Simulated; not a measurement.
Theory: DFT PBE, scalar-relativistic, plane waves, PAW. The screen uses 420 eV, coarse Γ-centred meshes (up to 0.6 Å⁻¹ on the start cell), Gaussian smearing of 0.2 eV, tolerances of 0.08 eV/Å and 0.8 GPa and 16 steps at most, with the symmetry of each start kept. No spin polarisation. Energies are free energies per atom, good to about 0.1 eV/atom between metallic cells, end volumes are rough, and groups of ends are read at 0.1 Å.

Two trial cells of Tl₄Te, not yet relaxed:

A.

```yaml
crystal:
  lattice:
    - [7.81450, 0.00000, 0.00000]
    - [-3.90725, 6.76756, 0.00000]
    - [0.00000, 0.00000, 7.56597]
  atoms:
    - { symbol: Tl, position: [0.16814, 0.33628, 0.25000] }
    - { symbol: Tl, position: [0.66372, 0.83186, 0.25000] }
    - { symbol: Tl, position: [0.16814, 0.83186, 0.25000] }
    - { symbol: Tl, position: [0.83186, 0.66372, 0.75000] }
    - { symbol: Tl, position: [0.33628, 0.16814, 0.75000] }
    - { symbol: Tl, position: [0.83186, 0.16814, 0.75000] }
    - { symbol: Tl, position: [0.33333, 0.66667, 0.75000] }
    - { symbol: Tl, position: [0.66667, 0.33333, 0.25000] }
    - { symbol: Te, position: [0.33333, 0.66667, 0.25000] }
    - { symbol: Te, position: [0.66667, 0.33333, 0.75000] }
```

B.

```yaml
crystal:
  lattice:
    - [0.00000, 5.81648, 5.81648]
    - [5.81648, 0.00000, 5.81648]
    - [5.81648, 5.81648, 0.00000]
  atoms:
    - { symbol: Tl, position: [0.22211, 0.77789, 0.77789] }
    - { symbol: Tl, position: [0.77789, 0.22211, 0.22211] }
    - { symbol: Tl, position: [0.77789, 0.22211, 0.77789] }
    - { symbol: Tl, position: [0.22211, 0.77789, 0.22211] }
    - { symbol: Tl, position: [0.77789, 0.77789, 0.22211] }
    - { symbol: Tl, position: [0.22211, 0.22211, 0.77789] }
    - { symbol: Tl, position: [0.75000, 0.75000, 0.75000] }
    - { symbol: Tl, position: [0.25000, 0.25000, 0.25000] }
    - { symbol: Te, position: [0.50000, 0.50000, 0.50000] }
    - { symbol: Te, position: [0.00000, 0.00000, 0.00000] }
```

Question: Which is lower as given, and which after relaxing?

Answer: As given, B is lower by 1.29 eV/atom. Relaxed, A is lower by 0.17 eV/atom, so the order turns round. A goes from P6_3/mmc at 40.0 Å³/atom to P6_3/mmc at 43.1 Å³/atom and gains 1.89 eV/atom. B goes from Fm-3m at 39.4 Å³/atom to Pm-3m at 50.9 Å³/atom and gains 0.43 eV/atom. The closest pair in A goes from Tl–Te at 2.24 Å to Tl–Te at 3.03 Å. The closest pair in B goes from Tl–Te at 2.58 Å to Tl–Te at 3.17 Å. At the end: counting Tl atoms around Te (those within 1.25 times the shortest such distance or 1.15 times the sum of covalent radii; a plus sign parts nearer from farther groups), A has Te 3+2 and B has Te 6. The lowest end among all the guesses of this search lies 0.22 eV/atom under the better of the two.

Spin–orbit coupling, which can matter for Te and Tl, is left out.

Time and hardware: of two of the runs behind this (PBE cell relaxation; inputs of 10 atoms), the shorter took 64 s of wall time and the longer 91 s, on one thread of Arm Neoverse V1. Launch command: `dft run input.yaml --threads 1 --pin off --max-ram 2560MiB --backend cpu --events-out ev --progress --plain --runs-dir out`. The hosts were shared with other jobs. The program was a development build.
